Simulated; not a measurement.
**Ligand exchange: C2H3BrO + C2H6OSn → C2H4O2 + C2H5BrSn**

Species: C2H3BrO `CC(=O)Br`, singlet; C2H6OSn `C[CH2][Sn][OH]`, singlet; C2H4O2 (acetic acid) `CC(=O)O`, singlet; C2H5BrSn `C[CH2][Sn][Br]`, singlet. The partners trade Br for OH: C–Br and Sn–OH bonds give way to C–OH and Sn–Br.

Shapes, held fixed at every level: PBE0-D4/def2-TZVP. Flexible molecules stand in one conformer, not always the lowest. Programs: an electronic-structure code. The zero-point and thermal change to 298 K, harmonic and unscaled (PBE0-D4/def2-TZVP), is +7.1 kJ/mol.

Task: Estimate ΔH(298 K) of this reaction.

Result: The highest level, CCSD(T)/def2-TZVPP, gives ΔH(298 K) = -115.2 kJ/mol; the levels span -150.3 to -106.7. The column of differences is taken from that level and isn't an error. No measured value is set beside it here. For atoms past krypton def2 sets carry core potentials with scalar relativity. Relativity is left out for Br. Outer-core shells of Br, Sn are correlated in most correlated rows, in sets that cover them unevenly. Core time is wall time times threads, on shared x86 and Arm servers, and rough.

```csv
level,kind,ΔH(298 K) (kJ/mol),less CCSD(T)/def2-TZVPP,core time (sum over the molecules)
PBE-D4/def2-TZVPP,GGA,-106.7,+8.5,41 s
r2SCAN-D4/def2-TZVPP,meta-GGA,-113.3,+1.9,72 s
PBE0-D4/def2-TZVPP,global hybrid,-126.9,-11.7,49 s
r2SCAN0-D4/def2-TZVPP,global hybrid,-130.4,-15.2,75 s
wB97M-V/def2-TZVPP,range-separated hybrid,-123.4,-8.2,3 min
CCSD(T)/def2-SVP,coupled cluster or CI,-143.2,-28.0,2 min
CCSD/def2-SVP,coupled cluster or CI,-150.3,-35.1,–
CCSD(T)/def2-TZVPP,coupled cluster or CI,-115.2,0.0,28 min
```

Timing: 32 timed runs behind this (inputs of 7 to 10 atoms) needed 1.1 to 80 s of wall time each (median 4.7 s), on 2 to 4 threads of various AMD EPYC and Intel Xeon processors (where recorded), plus one NVIDIA H100 GPU for 2 of the runs. Some hosts and some GPUs were shared with other jobs. The program was a development build.
